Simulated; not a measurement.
Level of theory: DFT PBE, scalar-relativistic, plane waves, PAW. All cells share a 420 eV cutoff and Γ-centred k meshes spaced about 0.3 Å⁻¹ or finer (0.25 for metals, 2π included). No spin polarisation.

These are static total energies at zero pressure.

Two relaxed structures of Ga₃P:

A.

```xyz
8
Lattice="3.6655 0.0000 0.0000 -1.8327 3.1744 0.0000 0.0000 0.0000 13.6258" Properties=species:S:1:pos:R:3 pbc="T T T"
Ga    0.0000    0.0000    3.4065
Ga    0.0000    0.0000   10.2194
Ga    0.0000    2.1163   12.2080
Ga    1.8327    1.0581    5.3951
Ga    1.8327    1.0581    1.4178
Ga    0.0000    2.1163    8.2307
P     0.0000    0.0000    0.0000
P     0.0000    0.0000    6.8129
```

B.

```xyz
16
Lattice="6.8285 0.0000 0.0000 0.0000 7.4378 0.0000 0.0000 0.0000 6.0536" Properties=species:S:1:pos:R:3 pbc="T T T"
Ga    0.9436    5.5784    1.6051
Ga    4.3578    5.5784    1.4218
Ga    4.5068    4.0651    3.8512
Ga    4.5068    7.0917    3.8512
Ga    1.0925    7.0917    5.2292
Ga    1.0925    4.0651    5.2292
Ga    5.8849    1.8595    4.4486
Ga    2.4707    1.8595    4.6319
Ga    5.7359    0.3462    0.8244
Ga    2.3217    0.3462    2.2024
Ga    5.7359    3.3728    0.8244
Ga    2.3217    3.3728    2.2024
P     6.6385    5.5784    3.7506
P     3.2242    5.5784    5.3298
P     0.1900    1.8595    2.3030
P     3.6042    1.8595    0.7238
```

Question: Which would you expect to be lower, and how large is the difference?

Answer: B is lower, by 31 meV/atom. A has space group P6_3/mmc (No. 194), 19.8 Å³/atom and no gap on its mesh; B has space group Pnma (No. 62), 19.2 Å³/atom and no gap. Counting Ga atoms around P (those within 1.25 times the shortest such distance or 1.15 times the sum of covalent radii, 1.27 where that leaves under three), A has P 6 and B has P 5. The denser one is the lower, and pressure would at first widen the difference. Both come from trial cells of a structure search, whose lowest cell (P-4m2, 22.5 Å³/atom) lies 87 meV/atom below the lower of the two.

Cells relaxed within their symmetry can be saddle points. Some candidate types were left out of the draw beforehand, so a known form may be missing.

Timing: 3 of the runs behind this (PBE cell relaxation; inputs of 4 to 16 atoms) took 37 s to 13 min of wall time each, on one thread of Intel Xeon 6975P-C (Granite Rapids). Launch command: `dft run input.yaml --threads 1 --pin off --max-ram 2560MiB --backend cpu --events-out ev --progress --plain --runs-dir out`. The hosts were shared, so the times are rough. The program was a development build.
